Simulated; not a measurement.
## Structures of ReP2: which is lowest?

Plane-wave DFT with scalar-relativistic PAW potentials, cutoff 420 eV, Γ-centred meshes chosen by cell and gap, Gaussian smearing with energies taken to zero width. Every cell was relaxed (cell and atoms) in a run of its own, within the symmetry of its start. Functional: PBE.

Relaxed structures (starts from databases or built by putting these elements on another compound's sites):
A. Fm-3m, 3 atoms in the computed cell, a = 5.746 Å; sites (symmetry × multiplicity) Re m-3m × 4, P -43m × 8; start: built
B. C2/c, 6 atoms in the computed cell, a = 6.969 Å, b = 6.413 Å, c = 5.193 Å, β = 129.4°; sites (symmetry × multiplicity) Re 2 × 4, P 1 × 8; start: built

Question: Rank them by energy. Could pressure change the order?

Answer:
| structure | group | E − E(lowest) (meV/atom) | V (Å³/atom) | gap on mesh (eV) |
| --- | --- | --- | --- | --- |
| B | C2/c | 0.0 | 14.95 | 0.00 |
| A | Fm-3m | 179 | 15.81 | 0.00 |

B is lowest, 179 meV/atom under A. The lowest is also the densest of these, so pressure wouldn't bring one of the others in at first order. Other structures may lie lower than all of these, and vibrations aren't counted.

Spin-orbit coupling is left out, which matters for the bands of heavy elements.

Cost: 3 timed runs behind this (PBE cell relaxation; inputs of 3 to 6 atoms) took 22 s to 4.6 min of wall time each, on one thread of Arm Neoverse V1. Launch command: `dft run input.yaml --threads 1 --pin off --max-ram 2560MiB --backend cpu --events-out ev --progress --plain --runs-dir out`. The hosts were shared with other jobs. The program was a development build.
